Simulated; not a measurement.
# Two states of NiCl₂

```
Ni Cl
1.0
     1.75905    3.12417    0.05079
    -1.73514    3.11037    0.01839
     0.04534   -2.01247    5.90146
Ni Cl
1 2
Cartesian
  -1.6522 3.0845 0.1534
  -0.0281 0.1418 4.5915
  0.0207 3.9904 1.5916
```

Single point with r2SCAN, with U_eff = 1.39 eV on Ni d (all-electron-ortho-atomic projectors). Cutoff 500 eV, PAW datasets, 6×6×3 (shifted by 0, 0.5, 0 steps) k mesh, fermi-dirac filling (width 0.1394 eV).

State A: Ni1 up (collinear spin). State B: no moments (no spin polarisation).

Q: Which state is lower, and how do they differ?

A: State A is lower by 610.6 meV an atom at zero smearing; in free energy at this smearing B lies +559.1 meV an atom from A.

| state | free energy (meV/atom) | largest moment in a small sphere (μB) | net moment (μB/cell) | gap on mesh (eV) | pressure (GPa) | largest force (eV/Å) |
| --- | --- | --- | --- | --- | --- | --- |
| A | 0.0 | 1.66 | 2.00 | 2.63 | -4.6 | 1.10 |
| B | 559.1 | 0.00 | 0.00 | metal | -6.8 | 1.24 |

Origin: a cell with some sites substituted, so it need not be a known compound. Caveats: an odd or shifted mesh can miss the band edges, so this level's true gap may be smaller; gaps of Fe, Co and Ni magnets come out low on these datasets; the Fermi level lies in a narrow band between gaps, which spin or distortion may split; the k mesh is coarse if the cell is a metal.

Timing: of two timed runs behind this (inputs of 3 atoms), the shorter took 69 s of wall time and the longer 97 s, on one thread of Arm Neoverse V1. Launch command: `dft run input.yaml --threads 1 --pin off --max-ram 2560MiB --backend cpu --events-out ev --progress --plain --runs-dir out`. The hosts were shared, so the times are rough. The program was a development build.
